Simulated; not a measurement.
An input for a plane-wave PAW code:

```yaml
crystal:
  lattice:
    - [0.0, 3.1071952257, 3.1071952257]
    - [3.1071952257, 0.0, 3.1071952257]
    - [3.1071952257, 3.1071952257, 0.0]
  atoms:
    - { symbol: Tb, position: [0.0, 0.0, 0.0], spin: 7.0 }
    - { symbol: S, position: [0.25, 0.25, 0.25] }
    - { symbol: S, position: [0.75, 0.75, 0.75] }
basis:
  ecutwfc: 420
  ecutrho_ratio: 4
kpoints:
  mp_grid: { grid: [10, 10, 10] }
hamiltonian:
  xc: pbe
scf:
  occupations: { method: gaussian, width: 0.05 }
output:
  forces: true
  stress: true
  eigenvalues: true
  populations: true
magnetization:
  spin_polarized: true
```

Launched as:
```sh
dft run input.yaml --threads 2 --pin off --max-ram 2662MiB --backend cpu --events-out ev --progress --plain --runs-dir out
```

This is a trial structure made by placing the elements on a prototype's sites, so it needn't be the stable form.

Problem. About how long does the run take on 2 threads of Arm Neoverse V2, with other jobs on the host, and how much memory does it need?

Solution. About 57 s, with a peak of 0.57 GiB.

What the program printed, in part:

```
Tb: projections on atomic orbitals take those of the free atom [Kr 4d10] 4f9 5s2 5p6 5d0 6s2, of charge +0.00 (hamiltonian.pseudopotentials.projection_atoms); the dataset's partial waves leave at most 4.5e-4 of an orbital's norm unspanned inside its sphere
Pseudopotentials: kind: paw
Pseudopotential: Tb, paw, valence charge 19, recommended cutoff 420 eV (normal), Tb.paw
Pseudopotential: S, paw, valence charge 6, recommended cutoff 420 eV (normal), S.paw
Crystal: 3 atoms, lattice volume = 59.998 Å³
Basis set: ecut = 420 eV, 1211 PW (Γ), exchange–correlation on 60×60×60 points (8 copies of the dense FFT grid, shifted against one another)
Bands: 23, of which v1, the nominal top of the filled ones, is band 16 counted from 1 (15 counted from 0)
Symmetry: 48 space group operations
Space group: Fm-3m (ITA 225), of the structure as read, at distance tolerance 3.9e-5 Å
Magnetic group: BNS 225.116 (UNI 1618), of the structure as read, at distance tolerance 3.9e-5 Å
k-points: 47 of 1000
Initial density: superposition of atomic densities (chi_scale 0.1, normalization cell)
Starting moments: Σ|m| = 7 μB on 1 of 3 sites
Initial wavefunctions: pseudopotential atomic-orbital guess
Functional: x = pbe(κ = 0.804, μ = 0.21951), c = pbe(β = 0.06672)
```

SCF trace (energy estimate counted from the last row; the run made several SCF loops, for ionic steps, more bands or searches for a lower state, numbered loop.iteration):
```
iteration  ΔE (eV)  density residual (eV)  M (μB)
      1.1   -3.513                 2.31e0   6.098
      1.2   -0.557                2.27e-1   5.980
      1.3   -0.952                1.70e-1   6.082
      1.4   -0.264                1.09e-2   6.204
      1.5   -0.023                4.26e-3   6.301
      1.6    0.014                8.35e-4   6.320
      1.7   -0.005                5.66e-1   6.561
      1.8   -0.149                 1.40e0   6.324
      1.9   -0.446                 2.12e0   6.553
     1.10   -0.005                6.77e-2   6.437
     1.11    0.014                7.72e-4   6.397
     1.12    0.011                2.34e-4   6.387
     1.13    0.010                1.37e-4   6.375
        …        …                      …       …
     2.22    0.000                3.89e-7   6.315
     2.23    0.000                1.83e-7   6.315
     2.24    0.000                1.51e-8   6.315
     2.25    0.000                3.10e-8   6.315
```

```
SCF 2 converged in 25 iterations: F = -11752.012081 eV  dr2 = 3.10e-8
SCF converged after 25 iterations
Magnetization: 6.3151 μB (18.6575 up, 12.3425 down)
Absolute magnetization: 6.3152 μB (∫|ρ↑−ρ↓|, with the PAW one-centre terms)
Per-site moments (μB) at R_I (Å): [(6.02015, 1.11000), (0.08915, 1.11000), (0.08915, 1.11000)]
Free energy (F): -11752.012081 eV
E sigma→0 (E₀):  -11752.009165 eV
Entropy (-TS):   -0.005833 eV (-1.944 meV/atom)
Fermi energy:    10.490454 eV
--- Forces (eV/Å), atoms counted from 1 ---
  atom   1  Tb     0.00000000     0.00000000     0.00000000
  atom   2  S     -0.00183544     0.00183544    -0.00183544
  atom   3  S      0.00183544    -0.00183544     0.00183544
--- Stress (GPa, compression-positive) ---
       12.207587      -0.047864       0.047864
       -0.047864      12.207587      -0.047864
        0.047864      -0.047864      12.207587
  P = ⅓ Tr σ = 12.2076 GPa (122.076 kbar)
--- Band table (eV; the first three rows and the last of 232) ---
  k-point 0 ↑: bands = ["-35.2861", "-11.8385", "-11.8104", "-11.8104", "-3.1729", "-0.0523", "5.9284", "5.9284", "5.9576", "5.9576", "6.0123", "6.0382", "6.0382", "6.0389", "6.3167", "6.3581", "10.6144", "10.6144", "10.6199", "12.6576", "12.6576", "16.5921", "17.4381"]
  k-point 1 ↑: bands = ["-35.2856", "-11.8454", "-11.8276", "-11.8128", "-3.0688", "-0.1758", "5.9075", "5.9312", "5.9316", "5.9376", "5.9733", "6.0469", "6.1589", "6.1694", "6.3263", "6.5854", "10.2954", "10.3004", "10.3453", "13.0321", "13.0342", "16.4706", "17.0688"]
  k-point 2 ↑: bands = ["-35.2844", "-11.8924", "-11.8425", "-11.8192", "-2.7857", "-0.4694", "5.8785", "5.9111", "5.9369", "5.9406", "5.9724", "6.0514", "6.3342", "6.3850", "6.3905", "7.1836", "9.6935", "9.7424", "9.7472", "13.6298", "13.6380", "15.4330", "17.0894"]
  k-point 115 ↓: bands = ["-32.6489", "-10.1916", "-10.1574", "-10.0452", "-1.1974", "-1.1058", "5.9856", "6.2826", "8.2043", "8.3918", "9.7801", "10.0135", "10.4582", "10.6580", "10.6956", "10.9850", "11.0050", "11.0651", "11.7787", "14.5675", "14.6815", "16.3809", "16.6070"]
--- Löwdin populations: 3 sites ---
  site symbol       q [e]    m [muB]
     0     Tb     18.9867     5.8910
     1      S      5.9486     0.1885
     2      S      5.9486     0.1885
```

In short (PBE): pressure 12.2 GPa, gap on the mesh zero (metallic), site spin moments Tb 6.02; S 0.09 μB.

Total energies depend on the potentials used, so only differences within one code and one set of settings carry meaning.

Without a U the open 4f shell is pinned at the Fermi level, an artefact: in the real crystal it splits into occupied and empty levels away from it, and its large orbital moment is missing here. Spin–orbit coupling, which matters for such heavy elements, is left out. The run wasn't fully tested for a lower electronic state. The order of the orbitals lowers the symmetry: the run keeps 12 of the 48 point operations that the cell and its moments have. Site moments are of spin, integrated over atomic spheres. No antiparallel order was tried.

The state of the open shells isn't shown to be the lowest, and forces and pressures are less sure for it.
